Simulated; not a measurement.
Two free-standing sheets computed with a PAW code: ZnSe (honeycomb monolayer, relaxed with r2SCAN, a = 4.054 Å); ZrSe₂ (1T monolayer, relaxed with r2SCAN, a = 3.811 Å). Levels count from the vacuum; they are Kohn-Sham or hybrid levels of free sheets, without interface dipoles, strain from stacking or quasiparticle shifts. All cells are non-magnetic, without nuclear motion, and some may be hypothetical.

| level | ZnSe valence top (eV) | ZnSe conduction bottom (eV) | ZrSe₂ valence top (eV) | ZrSe₂ conduction bottom (eV) |
| --- | --- | --- | --- | --- |
| PBE | -5.94 | -4.07 | -5.67 | -5.08 |
| r2SCAN | -6.19 | -3.73 | -6.02 | -5.11 |
| HSE06 | -6.54 | -3.45 | -6.22 | -4.97 |
| HSE06+SOC | -6.41 | -3.45 | -6.05 | -4.96 |
| PBE0 | -6.89 | -3.15 | -6.54 | -4.64 |

Question: Work out the band offsets of the pair with HSE06+SOC.

Answer: Valence offset: -6.05 − (-6.41) = 0.36 eV, with ZrSe₂ on top. Conduction offset: |-3.45 − (-4.96)| = 1.51 eV, with ZrSe₂ lower.

Question: Which type of alignment is that, and where do carriers collect?

Answer: Type I: both edges of ZrSe₂ lie inside the gap of ZnSe, so electrons and holes collect in ZrSe₂. All levels in the table give this type.

Question: What is the lattice mismatch?

Answer: (3.811 − 4.054)/4.054 = -6.0 %, so a stack forms a moiré pattern or strains both layers.

Question: Do the edges of ZrSe₂ straddle the water redox levels at pH 0, −4.44 and −5.67 eV?

Answer: The conduction bottom, -4.96 eV, lies 0.52 eV below H⁺/H₂, and the valence top, -6.05 eV, 0.38 eV below O₂/H₂O: no.

Only the levels marked +SOC include spin-orbit coupling.

The meshes of the hybrids are coarse, so their gaps aren't converged to the digits shown.

Run times: 14 timed runs behind this (inputs of 2 to 3 atoms) took 5.9 s to 1.7 min of wall time each (median 43 s), on 2 threads of AMD EPYC 7R13 (Zen 3), plus one NVIDIA H100 GPU for 10 of the runs. Of these: PBE band structure (2 runs), 5.9 to 6.8 s each on 2 threads; HSE06 single point (2 runs), 47 to 57 s each on one NVIDIA H100 GPU, with 2 threads. The times give a sense of scale, and aren't a controlled comparison. The hosts were shared, so the times are rough. The program was a development build.
